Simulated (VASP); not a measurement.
Input of a VASP 6.6.1 run:

The input INCAR:

```
SYSTEM = H2CO
PREC = Accurate
ENCUT = 520
EDIFF = 1E-6
ISMEAR = 0
SIGMA = 0.01
LREAL = .FALSE.
LASPH = .TRUE.
NELM = 100
ALGO = Fast
ISIF = 2
LWAVE = .FALSE.
LCHARG = .FALSE.
GGA = PE
IVDW = 2
LORBIT = 11
```

KPOINTS

```
Automatic mesh
0
G
  1 1 1
  0 0 0
```

File POSCAR:

```
H2CO
1.0
   13.0000000000      0.0000000000      0.0000000000
    0.0000000000     12.0000000000      0.0000000000
    0.0000000000      0.0000000000     12.0000000000
C O H
2 2 4
Direct
    0.4250846200      0.5442375000      0.4648041700
    0.5088000000      0.5236958300      0.5251541700
    0.5890461500      0.5934541700      0.5311375000
    0.5260076900      0.4320708300      0.5882375000
    0.4195384600      0.6203875000      0.4174291700
    0.3621769200      0.4854625000      0.4625375000
    0.6398230800      0.5605708300      0.5794208300
    0.4676923100      0.3831125000      0.5827958300
```

Potentials or basis: VASP PAW PBE potentials, release 64 (C, O, H).

The run is started by

```bash
$ cat potpaw_PBE.64/C/POTCAR potpaw_PBE.64/O/POTCAR potpaw_PBE.64/H/POTCAR > POTCAR
$ mpirun -np 1 vasp_gam > vasp.out
```

**Question.** What does it give for the Hirshfeld charges?

**Answer.** C -0.20, +0.12; O -0.17; H +0.04, +0.03, +0.17, +0.18 e.

**Question.** What does it give for the dispersion energy per atom?

**Answer.** -0.003 eV.

**Question.** What does it give for the gap between the frontier levels?

**Answer.** 4.21 eV.

Forces on the atoms (eV/Å):
```
C   -0.368  0.113 -0.259
C   -0.237  0.022 -0.139
O    0.262  0.739 -0.289
O    0.564 -0.329  0.492
H   -0.042  0.184 -0.130
H   -0.181 -0.131 -0.021
H    0.438 -0.203  0.352
H   -0.437 -0.395 -0.006
```

Expect the measured gap to be larger: semilocal functionals such as PBE lack the derivative discontinuity.

The VASP run behind this (8 atoms in its input) took 2.3 min (wall time) on one MPI rank of Intel Xeon 6975P-C (Granite Rapids). The host was shared, so the time is rough.
